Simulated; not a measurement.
# Every step of a relaxation of GaSb (wurtzite type)

DFT, PBE, PAW with the program's default frozen-core files, scalar-relativistic; a Γ-centred 9×9×5 k mesh, Fermi–Dirac smearing of 0.05 eV, no spin polarisation. The run relaxes shape and atoms at held volume.

Command: `dft run input.yaml --threads 1 --pin off --max-ram 3072MiB --backend cpu --events-out ev --progress --plain --runs-dir out` It took 29 s on 1 thread of Intel(R) Xeon(R) Platinum 8488C (Sapphire Rapids), on a shared host, peak memory 0.42 GiB.

```yaml
crystal:
  lattice:
    - [3.7740651695, 0.0, 0.0]
    - [-1.8870325848, 3.2684363123, 0.0]
    - [0.0, 0.0, 6.2209220348]
  atoms:
    - { symbol: Ga, position: [0.3333333333, 0.6666666667, 0.0009643739] }
    - { symbol: Ga, position: [0.6666666667, 0.3333333333, 0.5009643739] }
    - { symbol: Sb, position: [0.3333333333, 0.6666666667, 0.3750356261] }
    - { symbol: Sb, position: [0.6666666667, 0.3333333333, 0.8750356261] }
kpoints:
  mp_grid: { grid: [9, 9, 5] }
scf:
  occupations: { method: fermi_dirac, width: 0.05 }
hamiltonian:
  xc: pbe
  pseudopotentials: { kind: paw }
output:
  forces: true
  stress: true
relax:
  f_tol: 0.005
  max_steps: 30
  cell: { stress_tol: 0.29, fix: [volume] }
```

Each step lists its free energy a cell above the last geometry, the pressure, the cell vectors (Å), and Cartesian positions (Å) with forces (eV/Å).

The first step:

```
step 1  dF = 22.02 meV  P = 56.4 GPa
  cell 3.7741 0.0000 0.0000  -1.8870 3.2684 0.0000  0.0000 0.0000 6.2209
  Ga 0.0000 2.1790 0.0060   0.0000 0.0000 0.2219
  Ga 1.8870 1.0895 3.1165   0.0000 0.0000 0.2219
  Sb 0.0000 2.1790 2.3331   0.0000 0.0000 -0.2219
  Sb 1.8870 1.0895 5.4435   0.0000 0.0000 -0.2219
```

Spin–orbit coupling is left out, which matters for the heavy atoms.

**Question.** Where does the relaxation end, and by which steps?

**Answer.** After 5 geometries, with conventional a, b, c = 3.723, 3.723, 6.394 Å, at 19.184 Å³/atom and 55.7 GPa in space group P6_3mc, with a shortest distance of 2.313 Å. The further steps:
```
step 2  dF = 8.05 meV  P = 56.2 GPa
  cell 3.7523 0.0000 0.0000  -1.8761 3.2496 0.0000  0.0000 0.0000 6.2933
  Ga 0.0000 2.1664 0.0221   0.0000 0.0000 0.1637
  Ga 1.8761 1.0832 3.1688   0.0000 0.0000 0.1637
  Sb 0.0000 2.1664 2.3441   0.0000 0.0000 -0.1637
  Sb 1.8761 1.0832 5.4908   0.0000 0.0000 -0.1637
step 3  dF = 1.98 meV  P = 55.6 GPa
  cell 3.7175 0.0000 0.0000  -1.8588 3.2195 0.0000  0.0000 0.0000 6.4116
  Ga 0.0000 2.1463 0.0532   0.0000 0.0000 -0.2011
  Ga 1.8588 1.0732 3.2590   0.0000 0.0000 -0.2011
  Sb 0.0000 2.1463 2.3575   0.0000 0.0000 0.2011
  Sb 1.8588 1.0732 5.5633   0.0000 0.0000 0.2011
step 4  dF = 0.60 meV  P = 55.7 GPa
  cell 3.7182 0.0000 0.0000  -1.8591 3.2201 0.0000  0.0000 0.0000 6.4091
  Ga 0.0000 2.1467 0.0461   0.0000 0.0000 0.0989
  Ga 1.8591 1.0734 3.2507   0.0000 0.0000 0.0989
  Sb 0.0000 2.1467 2.3637   0.0000 0.0000 -0.0989
  Sb 1.8591 1.0734 5.5683   0.0000 0.0000 -0.0989
step 5  dF = 0.00 meV  P = 55.7 GPa
  cell 3.7228 0.0000 0.0000  -1.8614 3.2240 0.0000  0.0000 0.0000 6.3936
  Ga 0.0000 2.1493 0.0454   0.0000 0.0000 0.0005
  Ga 1.8614 1.0747 3.2421   0.0000 0.0000 0.0005
  Sb 0.0000 2.1493 2.3586   0.0000 0.0000 -0.0005
  Sb 1.8614 1.0747 5.5554   0.0000 0.0000 -0.0005
step 6  dF = -0.04 meV  P = 55.7 GPa  (same geometry on a basis chosen anew; earlier energies don't compare to the last digit)
  cell 3.7228 0.0000 0.0000  -1.8614 3.2240 0.0000  0.0000 0.0000 6.3936
  Ga 0.0000 2.1493 0.0454   0.0000 0.0000 0.0004
  Ga 1.8614 1.0747 3.2421   0.0000 0.0000 0.0004
  Sb 0.0000 2.1493 2.3586   0.0000 0.0000 -0.0004
  Sb 1.8614 1.0747 5.5554   0.0000 0.0000 -0.0004
```
